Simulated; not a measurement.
# CaO (001) on Nb(100): work function and capacitance

How does CaO (001) on Nb(100) act as a gate dielectric or work-function layer?

Method: plane-wave DFT, PBE-D3(BJ), built-in PAW, in the first sound run; inputs show where later runs differ.

**1. Set-up**

The cell holds 5 atoms: 5 Nb. Cell: a = 3.401 Å, b = 3.401 Å, c = 24.442 Å, α = 90.0°, β = 90.0°, γ = 90.0°. Vacuum lies along c.

**2. The bare metal**

The metal alone, strained to the film's lattice, gives the work function from which the change is counted. The dipole correction removes the false field that a one-sided slab makes across the periodic vacuum, so each face gets a flat vacuum level of its own.

File input.yaml:

```yaml
crystal:
  lattice:
    - [3.40118362, 0.0, 0.0]
    - [0.0, 3.40118362, 0.0]
    - [0.0, 0.0, 24.4424495207]
  atoms:
    - { symbol: Nb, position: [0.0, 0.0, 0.3682118681] }
    - { symbol: Nb, position: [0.5, 0.5, 0.4341059341] }
    - { symbol: Nb, position: [0.0, 0.0, 0.5] }
    - { symbol: Nb, position: [0.5, 0.5, 0.5658940659] }
    - { symbol: Nb, position: [0.0, 0.0, 0.6317881319] }
kpoints:
  mp_grid: { grid: [10, 10, 1] }
hamiltonian:
  xc: pbe
  dispersion: d3bj
scf:
  occupations: { method: fermi_dirac, width: 0.1 }
  convergence: { dr2_threshold: 1.0e-09 }
efield:
  axis: 3
  dipole_correction: true
  ramp_position: 0.97
  ramp_width: 0.06
relax:
  f_tol: 0.01
  max_steps: 90
  constraints: [{ sites: [0, 1] }]
output:
  write_potential: true
  write_density: true
  volumetric_format: npy
```

Launch:

```bash
> dft run input.yaml --threads 4 --pin off --max-ram 12288MiB --backend cpu --events-out ev --progress --plain --runs-dir out
```

Numbers of over 12 decimals in the logs are rounded to 6 here.

The log of the run:

```text
Engine: dft, aarch64-unknown-linux-gnu
Pseudopotentials: kind: paw
Pseudopotential: Nb, paw, valence charge 13, recommended cutoff 420 eV (normal), Nb.paw
Functional definition: PBE
  parameter kappa = 0.804
  parameter beta = 0.066725
  exchange = pbe_x(kappa = kappa, mu = beta*pi^2/3)
  correlation = pbe_c(beta = beta)
Crystal: 5 atoms, lattice volume = 282.751 Å³
Basis set: ecut = 420 eV, 5557 PW (Γ), exchange–correlation on 48×48×360 points (8 copies of the dense FFT grid, shifted against one another)
Bands: 39, of which v1, the nominal top of the filled ones, is band 33 counted from 1 (32 counted from 0)
Symmetry: 8 space group operations
k-points: 21 of 100
Non-local potential: Nb, projectors of the file, l = 0: 3, l = 1: 2, l = 2: 2, l = 3: 1
PAW form: soft (Blöchl's): semilocal exchange-correlation on the pseudo side does not see the compensation charge
PAW one-centre angular grid: Nb, 590 points (default); XC on 64 Gauss nodes
Initial density: superposition of atomic densities (neutral atoms: chi_scale 0, normalization atom), corrected by the library's trained network
Initial wavefunctions: pseudopotential atomic-orbital guess
Functional: x = pbe(κ = 0.804, μ = 0.219515), c = pbe(β = 0.066725)
SCF iter   1: F=—  HF=-22760.303624 eV  |F-HF|=—  |Δ(HF+E_count)|=         —  Δρ=7.43e-3  dr2=1.97e0  ethr=1.77e-3  p=0.000 e·Å  D=9.34e-14 V/Å  ΔV_dip=-0.00 eV  dr2_dipole=2.27e-7  V_vac-E_F(+/−)=3.87/3.87 eV  ⟨swp⟩=8.6  Hψ=3885  notcnv=0
efield: sawtooth ramp at fractional position 0.9700 (set: `efield.ramp_position`, or a place that a band, a saddle search or an elastic batch's reference lends), width 0.0600; the density the first Hamiltonian is built on has a dipole p = 0.000 e·Å; the dipole correction subtracts the counter field D = 9.34e-14 V/Å, which shifts the + side's vacuum level by -0.00 eV against the − side's; the planar-averaged density in the ramp window peaks in size at 1.9e-5 e/Å³
preconditioner: auto → LDOS  [metal: Δε(μ)=0.029 eV  Ē_g=2.772 eV  σ=0.100 eV  W_gap=0.07  n_scr=52 (ndim 8)  ℏωp=11.0 eV  f_vac=0.573  D(μ)=5.75/eV (n_scr^D=26)  β→1.0]
SCF iter   2: F=—  HF=-22760.263679 eV  |F-HF|=—  |Δ(HF+E_count)|=   3.99e-2  Δρ=5.70e-3  dr2=1.10e0  ethr=1.77e-3  p=0.000 e·Å  D=6.35e-6 V/Å  ΔV_dip=-0.00 eV  dr2_dipole=5.54e-7  V_vac-E_F(+/−)=3.49/3.49 eV  ⟨swp⟩=2.7  Hψ=1095  notcnv=0
SCF iter   3: F=—  HF=-22760.229119 eV  |F-HF|=—  |Δ(HF+E_count)|=   3.46e-2  Δρ=6.56e-4  dr2=1.94e-3  ethr=1.69e-3  p=0.000 e·Å  D=3.56e-6 V/Å  ΔV_dip=-0.00 eV  dr2_dipole=4.13e-8  V_vac-E_F(+/−)=3.64/3.64 eV  ⟨swp⟩=1.7  Hψ=874  notcnv=0
SCF iter   4: F=—  HF=-22760.231074 eV  |F-HF|=—  |Δ(HF+E_count)|=   1.95e-3  Δρ=4.02e-4  dr2=1.53e-3  ethr=2.98e-6  p=0.000 e·Å  D=6.78e-7 V/Å  ΔV_dip=-0.00 eV  dr2_dipole=5.87e-10  V_vac-E_F(+/−)=3.62/3.62 eV  ⟨swp⟩=3.3  Hψ=1554  notcnv=0
SCF iter   5: F=—  HF=-22760.230992 eV  |F-HF|=—  |Δ(HF+E_count)|=   8.25e-5  Δρ=8.42e-5  dr2=2.58e-5  ethr=2.36e-6  p=0.000 e·Å  D=4.68e-7 V/Å  ΔV_dip=-0.00 eV  dr2_dipole=7.51e-11  V_vac-E_F(+/−)=3.62/3.62 eV  ⟨swp⟩=2.0  Hψ=1050  notcnv=0
SCF iter   6: F=—  HF=-22760.231004 eV  |F-HF|=—  |Δ(HF+E_count)|=   1.26e-5  Δρ=3.62e-5  dr2=2.93e-5  ethr=3.97e-8  p=0.000 e·Å  D=4.32e-8 V/Å  ΔV_dip=-0.00 eV  dr2_dipole=5.58e-15  V_vac-E_F(+/−)=3.62/3.62 eV  ⟨swp⟩=3.2  Hψ=1634  notcnv=0
SCF iter   7: F=—  HF=-22760.230999 eV  |F-HF|=—  |Δ(HF+E_count)|=   5.21e-6  Δρ=1.28e-5  dr2=9.22e-7  ethr=3.97e-8  p=-0.000 e·Å  D=-4.29e-8 V/Å  ΔV_dip=0.00 eV  dr2_dipole=2.18e-12  V_vac-E_F(+/−)=3.62/3.62 eV  ⟨swp⟩=2.3  Hψ=1094  notcnv=0
SCF iter   8: F=—  HF=-22760.231300 eV  |F-HF|=—  |Δ(HF+E_count)|=   3.01e-4  Δρ=4.41e-6  dr2=2.22e-7  ethr=1.42e-9  p=-0.000 e·Å  D=-3.75e-8 V/Å  ΔV_dip=0.00 eV  dr2_dipole=1.18e-12  V_vac-E_F(+/−)=3.62/3.62 eV  ⟨swp⟩=2.3  Hψ=1444  notcnv=0
SCF iter   9: F=—  HF=-22760.231300 eV  |F-HF|=—  |Δ(HF+E_count)|=   3.30e-8  Δρ=1.49e-6  dr2=1.02e-8  ethr=3.41e-10  p=-0.000 e·Å  D=-1.60e-8 V/Å  ΔV_dip=0.00 eV  dr2_dipole=2.40e-14  V_vac-E_F(+/−)=3.62/3.62 eV  ⟨swp⟩=2.2  Hψ=1226  notcnv=0
SCF iter  10: F=-22760.231300 eV  HF=-22760.231300 eV  |F-HF|=1.23e-9  |Δ(HF+E_count)|=   1.63e-8  Δρ=4.22e-7  dr2=7.60e-10  ethr=1.54e-12  p=-0.000 e·Å  D=-8.10e-9 V/Å  ΔV_dip=0.00 eV  dr2_dipole=1.30e-12  V_vac-E_F(+/−)=3.62/3.62 eV  ⟨swp⟩=9.4  Hψ=5733  notcnv=0
SCF 1 converged in 10 iterations: F = -22760.231300 eV  dr2 = 7.60e-10
  greatest PAW one-centre occupation: 0.998 electrons in one spin orbital (limit 2), on the Nb atom at site 1 (counted from 0), in its partial waves of l = 0
relax step   1: F+E_penalty+E_count = -22760.23129994 eV  Δ(F+E_penalty+E_count) = +0.000e0 eV  max|allowed force component| = 1.701e0 eV/Å  Δτ_max = 0.0000 Å  (10 SCF iters, accepted)
Initial density: handed on by an earlier stage of this run
Initial wavefunctions: those handed on with the density
iter 1 solved again at ethr=2.72e-3 eV; its pass at ethr=3.10e-3 eV (dr2=1.77e0 eV) is discarded
SCF iter   1: F=—  HF=-22760.564924 eV  |F-HF|=—  |Δ(HF+E_count)|=         —  Δρ=1.20e-2  dr2=2.32e0  ethr=2.72e-3  p=0.000 e·Å  D=7.21e-10 V/Å  ΔV_dip=-0.00 eV  dr2_dipole=5.20e-1  V_vac-E_F(+/−)=3.70/3.70 eV  ⟨swp⟩=1.0  Hψ=3041  notcnv=0
efield: sawtooth ramp at fractional position 0.9700 (set: `efield.ramp_position`, or a place that a band, a saddle search or an elastic batch's reference lends), width 0.0600; the density the first Hamiltonian is built on has a dipole p = 0.000 e·Å; the dipole correction subtracts the counter field D = 7.21e-10 V/Å, which shifts the + side's vacuum level by -0.00 eV against the − side's; the planar-averaged density in the ramp window peaks in size at 6.3e-7 e/Å³
preconditioner: auto → LDOS  [metal: Δε(μ)=0.041 eV  Ē_g=2.817 eV  σ=0.100 eV  W_gap=0.10  n_scr=52 (ndim 8)  ℏωp=11.0 eV  f_vac=0.578  D(μ)=5.37/eV (n_scr^D=18)  β→1.0]
SCF iter   2: F=—  HF=-22760.475367 eV  |F-HF|=—  |Δ(HF+E_count)|=   8.96e-2  Δρ=5.57e-3  dr2=2.13e-1  ethr=2.72e-3  p=0.001 e·Å  D=3.42e-4 V/Å  ΔV_dip=-0.01 eV  dr2_dipole=1.52e-3  V_vac-E_F(+/−)=3.64/3.65 eV  ⟨swp⟩=2.2  Hψ=1239  notcnv=0
SCF iter   3: F=—  HF=-22760.453743 eV  |F-HF|=—  |Δ(HF+E_count)|=   2.16e-2  Δρ=1.81e-3  dr2=2.79e-2  ethr=3.27e-4  p=0.001 e·Å  D=9.47e-4 V/Å  ΔV_dip=-0.02 eV  dr2_dipole=9.24e-4  V_vac-E_F(+/−)=3.63/3.65 eV  ⟨swp⟩=2.3  Hψ=1316  notcnv=0
SCF iter   4: F=—  HF=-22760.450948 eV  |F-HF|=—  |Δ(HF+E_count)|=   2.80e-3  Δρ=3.09e-4  dr2=8.70e-4  ethr=4.30e-5  p=0.002 e·Å  D=1.51e-3 V/Å  ΔV_dip=-0.04 eV  dr2_dipole=9.48e-5  V_vac-E_F(+/−)=3.60/3.64 eV  ⟨swp⟩=2.4  Hψ=1138  notcnv=0
[...]
SCF iter   8: F=—  HF=-22760.481372 eV  |F-HF|=—  |Δ(HF+E_count)|=   2.93e-4  Δρ=5.36e-6  dr2=2.16e-7  ethr=2.39e-9  p=0.003 e·Å  D=1.77e-3 V/Å  ΔV_dip=-0.04 eV  dr2_dipole=9.93e-10  V_vac-E_F(+/−)=3.62/3.66 eV  ⟨swp⟩=2.3  Hψ=1361  notcnv=0
SCF iter   9: F=—  HF=-22760.481372 eV  |F-HF|=—  |Δ(HF+E_count)|=   1.03e-7  Δρ=1.54e-6  dr2=9.60e-9  ethr=3.33e-10  p=0.003 e·Å  D=1.74e-3 V/Å  ΔV_dip=-0.04 eV  dr2_dipole=1.16e-10  V_vac-E_F(+/−)=3.62/3.66 eV  ⟨swp⟩=2.1  Hψ=1150  notcnv=0
SCF iter  10: F=—  HF=-22760.481372 eV  |F-HF|=—  |Δ(HF+E_count)|=   2.01e-8  Δρ=5.96e-7  dr2=1.93e-9  ethr=1.54e-12  p=0.003 e·Å  D=1.73e-3 V/Å  ΔV_dip=-0.04 eV  dr2_dipole=4.02e-11  V_vac-E_F(+/−)=3.62/3.66 eV  ⟨swp⟩=9.5  Hψ=5751  notcnv=0
SCF iter  11: F=-22760.481372 eV  HF=-22760.481372 eV  |F-HF|=3.31e-10  |Δ(HF+E_count)|=   2.57e-9  Δρ=1.63e-7  dr2=1.47e-10  ethr=1.54e-12  p=0.003 e·Å  D=1.73e-3 V/Å  ΔV_dip=-0.04 eV  dr2_dipole=1.43e-13  V_vac-E_F(+/−)=3.62/3.66 eV  ⟨swp⟩=8.2  Hψ=4870  notcnv=0
SCF 3 converged in 11 iterations: F = -22760.481372 eV  dr2 = 1.47e-10
relax step   3: F+E_penalty+E_count = -22760.48137242 eV  Δ(F+E_penalty+E_count) = -3.019e-2 eV  max|allowed force component| = 3.173e-1 eV/Å  Δτ_max = 0.1944 Å  (11 SCF iters, accepted)
[...]
relax step   4: F+E_penalty+E_count = -22760.49415262 eV  Δ(F+E_penalty+E_count) = -1.278e-2 eV  max|allowed force component| = 6.537e-2 eV/Å  Δτ_max = 0.0771 Å  (10 SCF iters, accepted)
SCF iter   1: F=—  HF=-22760.494309 eV  |F-HF|=—  |Δ(HF+E_count)|=         —  Δρ=5.86e-4  dr2=3.44e-3  ethr=1.40e-4  p=0.003 e·Å  D=2.10e-3 V/Å  ΔV_dip=-0.05 eV  dr2_dipole=2.25e-4  V_vac-E_F(+/−)=3.60/3.65 eV  ⟨swp⟩=1.9  Hψ=1202  notcnv=0
efield: sawtooth ramp at fractional position 0.9700 (set: `efield.ramp_position`, or a place that a band, a saddle search or an elastic batch's reference lends), width 0.0600; the density the first Hamiltonian is built on has a dipole p = 0.003 e·Å; the dipole correction subtracts the counter field D = 2.10e-3 V/Å, which shifts the + side's vacuum level by -0.05 eV against the − side's; the planar-averaged density in the ramp window peaks in size at 2.8e-7 e/Å³
preconditioner: auto → LDOS  [metal: Δε(μ)=0.037 eV  Ē_g=2.839 eV  σ=0.100 eV  W_gap=0.09  n_scr=52 (ndim 8)  ℏωp=11.0 eV  f_vac=0.585  D(μ)=5.37/eV (n_scr^D=18)  β→1.0]
SCF iter   2: F=—  HF=-22760.494198 eV  |F-HF|=—  |Δ(HF+E_count)|=   1.11e-4  Δρ=2.83e-4  dr2=1.24e-3  ethr=5.30e-6  p=0.004 e·Å  D=2.35e-3 V/Å  ΔV_dip=-0.06 eV  dr2_dipole=2.70e-5  V_vac-E_F(+/−)=3.59/3.65 eV  ⟨swp⟩=2.0  Hψ=1037  notcnv=0
SCF iter   3: F=—  HF=-22760.494143 eV  |F-HF|=—  |Δ(HF+E_count)|=   5.48e-5  Δρ=8.75e-5  dr2=1.30e-4  ethr=1.91e-6  p=0.003 e·Å  D=2.08e-3 V/Å  ΔV_dip=-0.05 eV  dr2_dipole=1.66e-5  V_vac-E_F(+/−)=3.60/3.65 eV  ⟨swp⟩=2.0  Hψ=1044  notcnv=0
SCF iter   4: F=—  HF=-22760.494142 eV  |F-HF|=—  |Δ(HF+E_count)|=   9.86e-7  Δρ=2.19e-5  dr2=3.22e-6  ethr=2.00e-7  p=0.003 e·Å  D=2.09e-3 V/Å  ΔV_dip=-0.05 eV  dr2_dipole=4.70e-7  V_vac-E_F(+/−)=3.60/3.65 eV  ⟨swp⟩=2.1  Hψ=1091  notcnv=0
SCF iter   5: F=—  HF=-22760.494438 eV  |F-HF|=—  |Δ(HF+E_count)|=   2.96e-4  Δρ=5.29e-6  dr2=1.35e-7  ethr=4.96e-9  p=0.003 e·Å  D=2.06e-3 V/Å  ΔV_dip=-0.05 eV  dr2_dipole=2.17e-9  V_vac-E_F(+/−)=3.60/3.65 eV  ⟨swp⟩=3.2  Hψ=1397  notcnv=0
SCF iter   6: F=—  HF=-22760.494438 eV  |F-HF|=—  |Δ(HF+E_count)|=   1.20e-7  Δρ=2.26e-6  dr2=4.49e-8  ethr=2.07e-10  p=0.003 e·Å  D=2.04e-3 V/Å  ΔV_dip=-0.05 eV  dr2_dipole=9.85e-9  V_vac-E_F(+/−)=3.60/3.65 eV  ⟨swp⟩=2.6  Hψ=1345  notcnv=0
SCF iter   7: F=—  HF=-22760.494438 eV  |F-HF|=—  |Δ(HF+E_count)|=   1.86e-8  Δρ=1.03e-6  dr2=1.12e-8  ethr=6.91e-11  p=0.003 e·Å  D=2.03e-3 V/Å  ΔV_dip=-0.05 eV  dr2_dipole=1.30e-9  V_vac-E_F(+/−)=3.60/3.65 eV  ⟨swp⟩=2.3  Hψ=1117  notcnv=0
SCF iter   8: F=—  HF=-22760.494438 eV  |F-HF|=—  |Δ(HF+E_count)|=   3.64e-9  Δρ=3.92e-7  dr2=2.01e-9  ethr=1.73e-11  p=0.003 e·Å  D=2.03e-3 V/Å  ΔV_dip=-0.05 eV  dr2_dipole=1.57e-10  V_vac-E_F(+/−)=3.60/3.65 eV  ⟨swp⟩=1.9  Hψ=934  notcnv=0
SCF iter   9: F=-22760.494438 eV  HF=-22760.494438 eV  |F-HF|=8.37e-11  |Δ(HF+E_count)|=  3.27e-11  Δρ=8.75e-8  dr2=5.07e-11  ethr=1.54e-12  p=0.003 e·Å  D=2.03e-3 V/Å  ΔV_dip=-0.05 eV  dr2_dipole=9.22e-13  V_vac-E_F(+/−)=3.60/3.65 eV  ⟨swp⟩=8.3  Hψ=4851  notcnv=0
SCF 5 converged in 9 iterations: F = -22760.494438 eV  dr2 = 5.07e-11
relax step   5: F+E_penalty+E_count = -22760.49443846 eV  Δ(F+E_penalty+E_count) = -2.858e-4 eV  max|allowed force component| = 2.801e-3 eV/Å  Δτ_max = 0.0105 Å  (9 SCF iters, accepted)
NSCF: frozen V_eff on 21 k-points
the band table was solved once a step of the walk had ended and its energy, with any forces and stress, was formed, with the checks that follow a solve (3564 applications of the Hamiltonian). They found nothing against the state; the energy, forces and stress were not computed again (output.eigenvalues in the input reference)
WARN: The output density's exchange-correlation potential varies sharply where the density is thin. Do not read a vacuum level from v_tot or v_xc, or from such a field of the output density. On a cell that repeats whose density bears no net charge and no dipole along the vacuum's axis use v_es (v_loc + v_h of the components); under efield.dipole_correction with no amplitude use v_es + v_field, which holds any externa [...]
SCF converged after 9 iterations
Free energy (F): -22760.494438 eV
Harris-Foulkes:  -22760.494438 eV  (|F-HF|=8.37e-11)
Internal energy: -22760.309743 eV  (E = F + TS)
E sigma→0 (E₀):  -22760.402091 eV
Entropy (-TS):   -0.184696 eV (-36.939 meV/atom)
Fermi energy:    3.369714 eV
Dipole field:    D = 0.002028 V/Å  (p = 0.003169 e·Å, saw-weighted, corrected)
Work function:   Φ+ = 3.6021 eV   Φ− = 3.6516 eV
Levels:          The Fermi level and band energies are counted from a zero that moves with the ramp; work functions are not
--- Per-component energies (eV) ---
  E_band       = -1288.490028
  E_kinetic    = 1963.379382
  E_local      = -66573.011672  (includes V_loc(G=0)·N_el)
  E_nonlocal   = 601.906873
  E_hartree    = 32157.237349
  E_xc         = -871.823289
  E_vxc        = -1056.748951  (∫ρ·V_xc dr)
  E_paw        = -15367.286999  (= ΣΔE_a)
  E_vpaw       = -538.500745  (= ΣTr[D̂ρ^β])
  E_aug_tail   = 0.000033  (compensation charges beyond the density's cutoff)
  E_efield     = 0.000003  (sawtooth field / dipole correction)
  E_vefield    = 0.009553  (∫n·V_field dr)
  E_ewald      = 25331.791549
  E_disp       = -2.502970  (pairwise vdW)
  E_smearing   = -0.184696  (= −TS)
  E_closure    = -0.000000  (closes the sum)
  Σ components = -22760.494438   (vs F -22760.494438, Δ=0.00e0)
--- Forces (eV/Å), atoms counted from 1 ---
  atom   1  Nb    -0.00000000     0.00000000     1.70485369
  atom   2  Nb    -0.00000000     0.00000000    -1.70242125
  atom   3  Nb     0.00000000     0.00000000    -0.00280060
  atom   4  Nb     0.00000000     0.00000000     0.00225075
  atom   5  Nb     0.00000000     0.00000000    -0.00187913
  max |Σ_I F_I| component: 3.47e-6 eV/Å
--- Band table (eV; the first three rows and the last of 21) ---
  k-point 0: bands = [... 29 lower, 3.5588, 3.6374, 3.6374, 3.6799, 3.7437, 3.7437, 3.8924, 4.1254, ... 2 higher]
  k-point 1: bands = [... 29 lower, 3.1218, 3.1968, 3.5191, 3.5963, 3.8032, 3.9195, 3.9991, 4.3384, ... 2 higher]
  k-point 2: bands = [... 29 lower, 2.6283, 2.8797, 3.1941, 3.2841, 3.7355, 3.9321, 4.3508, 4.6881, ... 2 higher]
  k-point 20: bands = [... 29 lower, 2.5530, 2.5530, 3.2873, 3.2873, 5.1706, 5.3141, 5.3141, 5.3760, ... 2 higher]
--- Relaxed structure (5 steps of the walk, 5 accepted, 0 SCFs on fresh bases) ---
  F+E_penalty+E_count = -22760.49443846 eV   max|allowed force component| = 2.801e-3 eV/Å
  atoms:
    - { symbol: Nb, position: [0.0, 0.0, 0.3682118681] }
    - { symbol: Nb, position: [0.5, 0.5, 0.434106] }
    - { symbol: Nb, position: [0, 0.0, 0.497595] }
    - { symbol: Nb, position: [0.5, 0.5, 0.565291] }
    - { symbol: Nb, position: [0, 0.0, 0.619983] }
```

Run time: 24 s. Hardware: 4 threads of Arm Neoverse V2, shared host; peak memory 0.64 GiB; 91 s of CPU time.

The steps of the relaxation:

| step | energy less that of the first step (eV) | largest force component (eV/Å) |
| --- | --- | --- |
| 1 | 0.0000 | 1.7010 |
| 2 | -0.2199 | 0.7112 |
| 3 | -0.2501 | 0.3173 |
| 4 | -0.2629 | 0.0654 |
| 5 | -0.2631 | 0.0028 |

The run keeps the 8 symmetry operations that it works with, so distortions that break them were not tested.

The atoms that moved most (Å):

| atom | dx | dy | dz | length |
| --- | --- | --- | --- | --- |
| Nb5 | 0.000 | 0.000 | -0.289 | 0.289 |
| Nb3 | 0.000 | 0.000 | -0.059 | 0.059 |
| Nb4 | 0.000 | 0.000 | -0.015 | 0.015 |

Final coordinates:

```xyz
5
Lattice="3.4012 0.0000 0.0000 0.0000 3.4012 0.0000 0.0000 0.0000 24.4424" Properties=species:S:1:pos:R:3
Nb    0.0000    0.0000    9.0000
Nb    1.7006    1.7006   10.6106
Nb    0.0000    0.0000   12.1624
Nb    1.7006    1.7006   13.8171
Nb    0.0000    0.0000   15.1539
```

Numbers from this step:

```yaml
energy_at_zero_smearing: -22760.4021 eV
work_function_upper_face: 3.602 eV
work_function_lower_face: 3.652 eV
dipole_along_the_normal: 0.003169 e·Å
step_between_the_vacuum_levels: -0.04957 eV
```

Running mean over 1.611 and then 2.405 Å of the planar mean; the ramp of the sawtooth is left out. Table of electron's electrostatic potential energy less the Fermi level by z:

| z (Å) | electron's electrostatic potential energy less the Fermi level (eV) |
| --- | --- |
| 3.0 | 3.65 |
| 3.5 | 3.65 |
| 4.0 | 3.65 |
| 4.5 | 3.64 |
| 5.0 | 3.62 |
| 5.5 | 3.57 |
| 6.0 | 3.42 |
| 6.5 | 2.98 |
| 7.0 | 1.81 |
| 7.5 | -0.324 |
| 8.0 | -3.05 |
| 8.5 | -5.81 |
| 9.0 | -8.21 |
| 9.5 | -9.81 |
| 10.0 | -10.5 |
| 10.5 | -10.7 |
| 11.0 | -10.8 |
| 11.5 | -10.8 |
| 12.0 | -10.7 |
| 12.5 | -10.6 |
| 13.0 | -10.8 |
| 13.5 | -11.3 |
| 14.0 | -11.6 |
| 14.5 | -11.4 |
| 15.0 | -10.0 |
| 15.5 | -7.46 |
| 16.0 | -4.24 |
| 16.5 | -1.15 |
| 17.0 | 1.28 |
| 17.5 | 2.73 |
| 18.0 | 3.31 |
| 18.5 | 3.50 |
| 19.0 | 3.57 |
| 19.5 | 3.59 |
| 20.0 | 3.60 |
| 20.5 | 3.60 |
| 21.0 | 3.60 |

The relaxation took 5 steps and lowered the energy by 0.26 eV; the largest force on the free atoms ends at 0.0028 eV/Å.

The work function of the upper face is 3.60 eV.

[end of part 1 of 4]

[Logs are printed without paths, hosts, clocks, repeated set-up lines and the standing remarks that a program may print on its own settings, such as how far it seeks lower states.]

[Hosts, paths, dates, database ids (printed as entryN), source tags and the programs' standing remarks are cut or masked in the printed files.]

[Maps of the electrostatic potential energy from the program leave out the sawtooth potential of an applied field or a dipole correction, so their vacuum need not be flat; planar profiles and work functions include it.]
